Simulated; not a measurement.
SiGe₃O₈: stable or not

It was reached by relaxing an invented guess, and it needn't be the stable form of this composition.

These are results of an electronic-structure code, DFT PBE, scalar-relativistic, plane waves, PAW, not measurements. Settings of the last relaxation (12-atom cell): 420 eV, 6×6×6 k points, Gaussian smearing of 0.02 eV, no spin polarisation.

```xyz
12
Lattice="4.4146 -2.8529 0.0000 4.4146 2.8529 0.0000 -0.0158 0.0000 4.4296" Properties=species:S:1:pos:R:3 pbc="T T T"
Si    0.0000    0.0000    0.0000
Ge    4.4146    0.0000    0.0000
Ge    2.1994   -1.4265    2.2148
Ge    2.1994    1.4265    2.2148
O     7.4746    0.0000    3.1309
O     3.0877    0.0000    3.0353
O     5.7257    0.0000    1.3943
O     1.3387    0.0000    1.2987
O     5.2358    1.4993    3.5982
O     5.2358   -1.4993    3.5982
O     3.5776   -1.4993    0.8313
O     3.5776    1.4993    0.8313
```

Energies over the elements count from the elements' standard structures at the same level (O₂ as a molecule), with no fitted energy shifts.

Q: These tests were run: energy against the elements; random kick, then relaxation without symmetry; phonons on a 2×2×2 q mesh; elastic tensor. What do they show?

A:

```
                                         test                         result
                  energy against the elements                 −1.819 eV/atom
random kick, then relaxation without symmetry                        returns
                    phonons on a 2×2×2 q mesh  no imaginary mode on the mesh
                               elastic tensor       least eigenvalue 139 GPa
```

It fails none of these tests. Whether a mixture of other phases lies lower isn't tested here.

The kick test ran on a coarse mesh. The run for the phonons used a 6×6×6 k mesh. The run for the elastic tensor used a 6×6×6 k mesh.

Wall time of the runs, where recorded: PBE single point (12 atoms), 2.3 s; PBE cell relaxation (12 atoms), 13 s; PBE elastic-constant run (12 atoms), 9 min; PBE phonon run, 35 min. They ran on 4 threads of AMD EPYC 7R43 (Zen 3). Launch command: `dft run input.yaml --threads 4 --pin off --max-ram 8192MiB --backend cpu --events-out ev --progress --plain --runs-dir out`. Each time covers all that its run computed. The hosts were shared, so the times are rough. The program was a development build.
